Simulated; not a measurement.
Molecular dynamics on a 2×2×1 supercell (12 atoms) of CaI2 (CdI2 type), relaxed with r2SCAN+rVV10. Forces come from PBE in a plane-wave code: a Nosé-Hoover thermostat at fixed volume, 300 K, steps of 3 fs. Computed, non-magnetic; the trajectory is short and the cell small, so nothing here is a converged average.

```yaml
crystal:
  lattice:
    - [8.9359921111, 0.0, 0.0]
    - [-4.4679960556, 7.7387961763, 0.0]
    - [0.0, 0.0, 6.9731823962]
  atoms:
    - { symbol: Ca, position: [0.0, 0.0, 0.0] }
    - { symbol: I, position: [0.1666666667, 0.3333333333, 0.2540945269] }
    - { symbol: I, position: [0.3333333333, 0.1666666667, 0.7459054731] }
    - { symbol: Ca, position: [0.0, 0.5, 0.0] }
    - { symbol: I, position: [0.1666666667, 0.8333333333, 0.2540945269] }
    - { symbol: I, position: [0.3333333333, 0.6666666667, 0.7459054731] }
    - { symbol: Ca, position: [0.5, 0.0, 0.0] }
    - { symbol: I, position: [0.6666666667, 0.3333333333, 0.2540945269] }
    - { symbol: I, position: [0.8333333333, 0.1666666667, 0.7459054731] }
    - { symbol: Ca, position: [0.5, 0.5, 0.0] }
    - { symbol: I, position: [0.6666666667, 0.8333333333, 0.2540945269] }
    - { symbol: I, position: [0.8333333333, 0.6666666667, 0.7459054731] }
kpoints:
  mp_grid: { grid: [3, 3, 2] }
hamiltonian:
  xc: pbe
scf:
  occupations: { method: fermi_dirac, width: 0.026 }
md:
  ensemble: nvt_nose_hoover
  temperature: 300
  timestep: 3.0
  n_steps: 30
  initial_velocities: maxwell_boltzmann
  seed: 1533
```

Command: `dft run input.yaml --threads 4 --pin off --max-ram 3686MiB --backend cpu --events-out ev --progress --plain --runs-dir out`.

Q: What wall time did it need on 4 threads of Arm Neoverse V2, on a shared host, load about 0.3 per core, and what peak of host memory did it reach?

A: About 3.5 min, with a peak of 1.6 GiB.

```tsv
step	t (fs)	T (K)	free energy F from step 0 (meV/atom)	kinetic energy (meV/atom)	largest force (eV/Å)
0	0	300	0.0	35.5	0.00
1	3	299	0.1	35.4	0.06
2	6	295	0.5	35.0	0.11
3	9	290	1.2	34.4	0.17
4	12	283	2.1	33.5	0.22
5	15	273	3.2	32.4	0.27
6	18	263	4.5	31.1	0.33
7	21	251	5.9	29.7	0.38
8	24	238	7.4	28.2	0.43
9	27	225	9.0	26.7	0.47
10	30	212	10.6	25.1	0.51
11	33	199	12.2	23.6	0.55
12	36	187	13.7	22.1	0.58
13	39	175	15.2	20.8	0.60
14	42	165	16.4	19.6	0.62
15	45	157	17.6	18.6	0.63
16	48	150	18.5	17.7	0.64
17	51	144	19.2	17.1	0.64
18	54	141	19.8	16.7	0.63
19	57	139	20.1	16.5	0.61
20	60	139	20.3	16.5	0.59
21	63	141	20.3	16.7	0.58
22	66	143	20.2	17.0	0.56
23	69	147	20.0	17.5	0.54
24	72	152	19.7	18.0	0.51
25	75	157	19.4	18.6	0.48
26	78	163	19.1	19.3	0.45
27	81	168	18.8	19.9	0.43
28	84	174	18.5	20.6	0.42
29	87	178	18.4	21.1	0.41
30	90	183	18.3	21.6	0.40
```

The temperature starts at 300 K, is lowest at step 20 (139 K, 60 fs) and ends at 183 K. The thermostat hasn't had time to restore it. The atoms start on their lattice sites with kinetic energy alone, so much of it first passes into potential energy. By the last step the atoms have moved 0.17 Å in the root mean square, the drift of the whole cell taken out, 0.26 Å at most.

Positions (Å) and forces (eV/Å) at step 30:
```
Ca  -0.065   0.041  -0.122    -0.120  -0.052   0.054
I    0.113   2.584   1.850    -0.095   0.020  -0.305
I    2.199   1.166   5.199     0.178   0.148  -0.191
Ca  -2.174   3.915   0.185    -0.082   0.011  -0.112
I   -2.429   6.598   1.784     0.335  -0.218  -0.061
I    0.131   5.149   5.220    -0.261  -0.140   0.015
Ca   4.453  -0.073  -0.011    -0.085   0.161   0.254
I    4.424   2.569   1.895     0.166  -0.097  -0.301
I    6.562   1.409   5.265     0.161   0.016  -0.062
Ca   2.405   3.774  -0.107    -0.227   0.094   0.165
I    2.288   6.409   1.621    -0.088  -0.041   0.231
I    4.537   5.098   5.076     0.118   0.099   0.313
```
